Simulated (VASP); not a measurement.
# InH (Pm-3m) in VASP: a series of runs

Runs on InH. Level: LDA. Tasks: single point.

Program: VASP 6.6.1. These are calculated values, not measurements. Logs are shortened: lines on timing, memory, paths and dates and some standing lists are left out, and cuts for length are marked.

**1. The structure**

It takes space group Pm-3m (No. 221, cubic). The conventional cell has a = 2.607 Å, b = 2.607 Å, c = 2.607 Å, α = 90.00°, β = 90.00°, γ = 90.00°. In (site symmetry m-3m) has 8 H at 2.26 Å as nearest neighbours. Around H (site symmetry m-3m) lie 8 In at 2.26 Å.

The cell comes from a database or a generator and needn't be the stable form of this composition.

**2. Single point, LDA**

Input file INCAR:

```
PREC     = Accurate       # precision mode
ENCUT    = 520            # plane-wave cutoff, eV
EDIFF    = 1E-7           # SCF threshold, eV
ISMEAR   = 0              # smearing method
SIGMA    = 0.05           # smearing width, eV
LREAL    = False          # projectors in reciprocal space
LASPH    = True           # aspherical terms in the spheres
NELM     = 80             # most SCF steps
ALGO     = Normal         # electronic algorithm
ISIF     = 2              # what is computed and relaxed
LWAVE    = False          # write WAVECAR
LCHARG   = False          # write CHGCAR
NBANDS   = 14             # bands
```

Input file KPOINTS:

```
Automatic mesh
0
Gamma
  6 6 6
```

Input file POSCAR:

```
InH
1.0
    2.6067364654      0.0000000000      0.0000000000
    0.0000000000      2.6067364654      0.0000000000
    0.0000000000      0.0000000000      2.6067364654
In H
1 1
Direct
    0.0000000000      0.0000000000      0.0000000000
    0.5000000000      0.5000000000      0.5000000000
```

Potentials or basis: VASP PAW LDA potentials, release 64 (In_d, H).

The run is started by

```sh
$ cat potpaw_LDA.64/In_d/POTCAR potpaw_LDA.64/H/POTCAR > POTCAR
$ mpirun -np 1 vasp_std > vasp.out
```

OUTCAR:

```text
PREC = Accurate
   ENCUT = 520
   EDIFF = 1E-7
   ISMEAR = 0
   LREAL = False
   LASPH = True
   NELM = 80
   ISIF = 2

 ion  position               nearest neighbor table
   1  0.000  0.000  0.000-   2 2.26   2 2.26   2 2.26   2 2.26   2 2.26   2 2.26   2 2.26   2 2.26

   2  0.500  0.500  0.500-   1 2.26   1 2.26   1 2.26   1 2.26   1 2.26   1 2.26   1 2.26   1 2.26

  LATTYP: Found a simple cubic cell.
 ALAT       =     2.6067364654

  Lattice vectors:

 A1 = (   2.6067364654,   0.0000000000,   0.0000000000)
 A2 = (   0.0000000000,   2.6067364654,   0.0000000000)
 A3 = (   0.0000000000,   0.0000000000,   2.6067364654)

Analysis of symmetry for initial positions (statically):
=====================================================================
 Subroutine PRICEL returns:
 Original cell was already a primitive cell.

 Routine SETGRP: Setting up the symmetry group for a
 simple cubic supercell.

 Subroutine GETGRP returns: Found 48 space group operations
 (whereof 48 operations were pure point group operations)
 out of a pool of 48 trial point group operations.

The static configuration has the point symmetry O_h .

Analysis of symmetry for dynamics (positions and initial velocities):
=====================================================================
 Subroutine PRICEL returns:
 Original cell was already a primitive cell.

 Routine SETGRP: Setting up the symmetry group for a
 simple cubic supercell.

 Subroutine GETGRP returns: Found 48 space group operations
 (whereof 48 operations were pure point group operations)
 out of a pool of 48 trial point group operations.

The dynamic configuration has the point symmetry O_h .

 Subroutine INISYM returns: Found 48 space group operations
 (whereof 48 operations are pure point group operations),
 and found     1 'primitive' translations

----------------------------------------------------------------------------------------

                                     Primitive cell

  volume of cell :      17.7130

  direct lattice vectors                    reciprocal lattice vectors
     2.606736465  0.000000000  0.000000000     0.383621441  0.000000000  0.000000000
     0.000000000  2.606736465  0.000000000     0.000000000  0.383621441  0.000000000
     0.000000000  0.000000000  2.606736465     0.000000000  0.000000000  0.383621441

  length of vectors
     2.606736465  2.606736465  2.606736465     0.383621441  0.383621441  0.383621441

  position of ions in fractional coordinates (direct lattice)
[... 85 lines left out ...]
   NELECT =      14.0000    total number of electrons
   NUPDOWN=      -1.0000    fix difference up-down
   EMIN   =  10.00;   EMAX   =-10.00  energy-range for DOS
   EFERMI =   0.00;   METHOD = LEGACY
   ISMEAR =     0;   SIGMA  =   0.05  broadening in eV -4-tet -1-fermi 0-gaus
   EFERMI_NEDOS =   21; number of points for ismear=-14 and -15
   IALGO  =     38    algorithm
   IMIX   =      4    mixing-type and parameters
     AMIX     =   0.40;   BMIX     =  1.00
     AMIX_MAG =   1.60;   BMIX_MAG =  1.00
  volume/ion in A,a.u.               =       8.86        59.77
  Fermi-wavevector in a.u.,A,eV,Ry     =   1.513632  2.860350 31.172072  2.291083
  Thomas-Fermi vector in A             =   2.623397
   LORBIT       =      0    0 simple, 1 ext, 2 COOP (PROOUT), +10 PAW based schemes
   GGA     = CA    functional components
   LHFCALC =     F    Hartree Fock is set to
   AEXX    =    0.0000 exact exchange contribution
   IVDW    =     0    specifies the selected vdW correction
   LEPSILON=     F    determine dielectric tensor
   LRPA    =     F    only Hartree local field effects (RPA)
 non-spin polarized calculation
 Gauss-broadening in eV      SIGMA  =   0.05
  energy-cutoff  :      520.00
  volume of cell :       17.71
 maximum number of plane-waves:       487
 NGX is ok and might be reduce to    20
   NGX =  9   NGY =  9   NGZ =  9

 number of electron      14.0000000 magnetization

 Free energy of the ion-electron system (eV)
  ---------------------------------------------------
  ext. energy  EPLUGINS =         0.00000000
  ---------------------------------------------------
  free energy    TOTEN  =        -4.01262721 eV

  energy without entropy =       -4.00956113  energy(sigma->0) =       -4.01109417

 E-fermi :  13.9041     XC(G=0): -13.1549

 val. band max:       13.7314674203   @ k =   0.5000   0.5000   0.0000
 cond. band min:      13.9115711130   @ k =   0.3333   0.3333   0.1667
 fundamental gap:      0.1801036927
 Fermi energy:        13.9041304211

 k-point     1 :       0.0000    0.0000    0.0000
  band No.  band energies     occupation
      1      -3.2231      2.00000
      2      -3.2231      2.00000
      3      -1.2820      2.00000
      4      -0.9857      2.00000
      5      -0.9857      2.00000
      6      -0.9857      2.00000
      7      19.3572      0.00000
      8      21.7834      0.00000
      9      21.7834      0.00000
     10      21.7834      0.00000
     11      27.0294      0.00000
     12      27.0294      0.00000
     13      37.8252      0.00000
     14      37.8252      0.00000
[... 309 lines left out ...]
      1      -2.6339      2.00000
      2      -2.6339      2.00000
      3      -2.6339      2.00000
      4      -0.3534      2.00000
      5      -0.3534      2.00000
      6      10.8987      2.00000
      7      15.9820      0.00000
      8      15.9820      0.00000
      9      15.9820      0.00000
     10      21.0710      0.00000
     11      21.0710      0.00000
     12      21.0710      0.00000
     13      22.3809      0.00000
     14      45.1789      0.00000

------------------------ aborting loop because EDIFF is reached ----------------------------------------

  FORCE on cell =-STRESS in cart. coord.  units (eV):
  Direction    XX          YY          ZZ          XY          YZ          ZX
  --------------------------------------------------------------------------------------
  -------------------------------------------------------------------------------------
  Total        8.7135217      8.7135217      8.7135217      0.0000000      0.0000000     -0.0000000
  in kB      788.1573271    788.1573271    788.1573271      0.0000000      0.0000000     -0.0000000
  external PRESSURE =     788.1573271 kB  Pullay stress =       0.0000000 kB

 VOLUME and BASIS-vectors are now :
 -----------------------------------------------------------------------------
  energy-cutoff  :      520.00
  volume of cell :       17.71
      direct lattice vectors                 reciprocal lattice vectors
     2.606736465  0.000000000  0.000000000     0.383621441  0.000000000  0.000000000
     0.000000000  2.606736465  0.000000000     0.000000000  0.383621441  0.000000000
     0.000000000  0.000000000  2.606736465     0.000000000  0.000000000  0.383621441

 POSITION                                       TOTAL-FORCE (eV/Angst)
 -----------------------------------------------------------------------------------
      0.00000      0.00000      0.00000         0.000000      0.000000      0.000000
      1.30337      1.30337      1.30337         0.000000      0.000000      0.000000
 -----------------------------------------------------------------------------------
    total drift:                                0.000000      0.000000      0.000000

  FREE ENERGIE OF THE ION-ELECTRON SYSTEM (eV)
  ---------------------------------------------------
  free  energy   TOTEN  =        -4.0126272068 eV

  energy  without entropy=       -4.0095611312  energy(sigma->0) =       -4.01109417
```

stdout:

```text
POSCAR found type information on POSCAR InH
 POSCAR found :  2 types and       2 ions
 scaLAPACK will be used
 LDA part: xc-table for (Slater(with rela. corr.)+CA(PZ))
 , standard interpolation
 POSCAR, INCAR and KPOINTS ok, starting setup
 FFT: planning ... GRIDC
 FFT: planning ... GRID_SOFT
 FFT: planning ... GRID
 WAVECAR not read
 entering main loop
```

It took 4.3 s on 1 thread of Intel Xeon Platinum 8259CL at 2.50GHz (Skylake/Cascade Lake), shared host; peak memory 0.11 GiB.

What came out:

| Quantity | Value |
| --- | --- |
| Free energy | -4.0126 eV |
| Pressure | 78.8 GPa |
| Band gap on the k mesh | none (metal or under the smearing width) |

Levels at points of the mesh, in eV from the Fermi level:
```
           k point  band 5  band 6  band 7  band 8  band 9  band 10
(0.00, 0.00, 0.00)  -14.89  -14.89    5.45    7.88    7.88     7.88
(0.50, 0.00, 0.00)  -14.83   -9.82   -6.98    7.81   12.51    13.74
(0.50, 0.50, 0.00)  -14.30   -3.26   -2.90   -2.90   -0.17    16.55
(0.50, 0.50, 0.50)  -14.26   -3.01    2.08    2.08    2.08     7.17
```

Caveat: the k mesh is coarse (spacing up to 0.40 Å⁻¹), so the values aren't converged; the pressure on the cell as given is tens of GPa.

**3. Single point, LDA**

This run uses another cell than the first one, of 14.25 Å³/atom, 1.609 times its volume.

Input file INCAR:

```
ALGO = Normal ; EDIFF = 1E-6
ENCUT = 520 ; ISIF = 2
ISMEAR = 0 ; LASPH = True
LCHARG = False ; LREAL = False
LWAVE = False ; NBANDS = 14
NELM = 80 ; PREC = Accurate
SIGMA = 0.05
```

Input file KPOINTS:

```
k-points
0
Gamma
  6 6 6
```

Input file POSCAR:

```
InH
1.0
    3.0544658225      0.0000000000      0.0000000000
    0.0000000000      3.0544658225      0.0000000000
    0.0000000000      0.0000000000      3.0544658225
In H
1 1
Direct
    0.0000000000      0.0000000000      0.0000000000
    0.5000000000      0.5000000000      0.5000000000
```

Potentials or basis: VASP PAW LDA potentials, release 64 (In_d, H).

The run is started by

```sh
$ cat potpaw_LDA.64/In_d/POTCAR potpaw_LDA.64/H/POTCAR > POTCAR
$ mpirun -np 1 vasp_std > vasp.out
```

Wall time 4.7 s (1 thread of Intel Xeon Platinum 8259CL at 2.50GHz (Skylake/Cascade Lake), shared host); peak memory 0.12 GiB.

The run converged. Its results:

```yaml
Free_energy: -5.7338 eV
Pressure: -0.2 GPa
Band_gap_on_the_k_mesh: none (metal or under the smearing width)
```

Levels at points of the mesh, in eV from the Fermi level:
```csv
k point,band 3,band 4,band 5,band 6,band 7,band 8,band 9,band 10,band 11,band 12
"(0.00, 0.00, 0.00)",-14.22,-14.22,-14.22,-10.38,2.87,6.40,6.40,6.40,10.10,10.10
"(0.50, 0.00, 0.00)",-14.43,-14.43,-14.20,-6.10,-5.86,5.52,9.84,9.84,12.11,13.22
"(0.50, 0.50, 0.00)",-14.39,-14.39,-14.02,-2.30,-1.96,-1.24,-1.24,13.09,13.46,14.42
"(0.50, 0.50, 0.50)",-14.69,-14.00,-14.00,-1.36,1.74,1.74,1.74,2.47,6.05,6.05
```

**4. Single point, LDA**

This run uses another cell than the first one, of 13.84 Å³/atom, 1.563 times its volume.

Input file INCAR:

```
SYSTEM = InH
PREC = Accurate
ENCUT = 520
EDIFF = 1E-6
ISMEAR = 0
SIGMA = 0.05
LREAL = .False.
LASPH = .True.
NELM = 100
ALGO = Fast
ISIF = 2
LWAVE = .False.
LCHARG = .False.
NBANDS = 14
```

Input file KPOINTS:

```
regular mesh
0
Gamma
  6 6 6
  0 0 0
```

Input file POSCAR:

```
InH
1.0
    3.0248497175      0.0000000000      0.0000000000
    0.0000000000      3.0248497175      0.0000000000
    0.0000000000      0.0000000000      3.0248497175
In H
1 1
Direct
    0.0000000000      0.0000000000      0.0000000000
    0.5000000000      0.5000000000      0.5000000000
```

The run is started by

```sh
$ cat potpaw_LDA.64/In_d/POTCAR potpaw_LDA.64/H/POTCAR > POTCAR
$ mpirun -np 1 vasp_std > vasp.out
```

It took 6.4 s on 1 thread of Intel Xeon Platinum 8259CL at 2.50GHz (Skylake/Cascade Lake), shared host; peak memory 0.13 GiB.

The run converged. Its results:

| Quantity | Value |
| --- | --- |
| Free energy | -5.7294 eV |
| Pressure | 1.8 GPa |
| Band gap on the k mesh | none (metal or under the smearing width) |

Levels at points of the mesh, in eV from the Fermi level:
```
           k point  band 5  band 6  band 7  band 8  band 9  band 10
(0.00, 0.00, 0.00)  -14.19  -10.57    3.05    6.54    6.54     6.54
(0.50, 0.00, 0.00)  -14.17   -6.24   -5.88    5.70   10.11    10.11
(0.50, 0.50, 0.00)  -13.97   -2.32   -1.84   -1.27   -1.27    13.36
(0.50, 0.50, 0.50)  -13.96   -1.38    1.80    1.80    1.80     2.79
```

**5. Single point, LDA**

This run uses another cell than the first one, of 13.94 Å³/atom, 1.573 times its volume.

Input file INCAR:

```
SYSTEM = InH
ALGO = Normal
EDIFF = 1E-6
ENCUT = 520
ISIF = 2
ISMEAR = -1
LASPH = .TRUE.
LCHARG = .TRUE.
LELF = .TRUE.
LREAL = .FALSE.
LVHAR = .TRUE.
LWAVE = .FALSE.
NBANDS = 14
NELM = 100
PREC = Accurate
SIGMA = 0.15
```

Input file KPOINTS:

```
k-points
0
G
  14 14 14
  0 0 0
```

Input file POSCAR:

```
InH
1.0
    3.0319000000      0.0000000000      0.0000000000
    0.0000000000      3.0319000000      0.0000000000
    0.0000000000      0.0000000000      3.0319000000
In H
1 1
Direct
    0.0000000000      0.0000000000      0.0000000000
    0.5000000000      0.5000000000      0.5000000000
```

The run is started by

```sh
$ cat potpaw_LDA.64/In_d/POTCAR potpaw_LDA.64/H/POTCAR > POTCAR
$ mpirun -np 1 vasp_std > vasp.out
```

Run time: 24 s. Hardware: 1 thread of AMD EPYC 9R45 (Zen 5), shared host; peak memory 0.13 GiB.

It converged, with:

```yaml
Free_energy: -5.7113 eV
Pressure: 1.2 GPa
Band_gap_on_the_k_mesh: none (metal or under the smearing width)
```

Levels at points of the mesh, in eV from the Fermi level:
| k point | band 3 | band 4 | band 5 | band 6 | band 7 | band 8 | band 9 | band 10 | band 11 | band 12 |
| --- | --- | --- | --- | --- | --- | --- | --- | --- | --- | --- |
| (0.00, 0.00, 0.00) | -14.24 | -14.24 | -14.24 | -10.53 | 3.03 | 6.49 | 6.49 | 6.49 | 10.23 | 10.23 |
| (0.50, 0.00, 0.00) | -14.46 | -14.46 | -14.22 | -6.20 | -5.90 | 5.67 | 10.02 | 10.02 | 12.18 | 13.39 |
| (0.50, 0.50, 0.00) | -14.43 | -14.43 | -14.03 | -2.28 | -1.90 | -1.28 | -1.28 | 13.30 | 13.77 | 14.55 |
| (0.50, 0.50, 0.50) | -14.75 | -14.02 | -14.02 | -1.33 | 1.76 | 1.76 | 1.76 | 2.68 | 6.11 | 6.11 |

(Continued in part 2 of 2.)
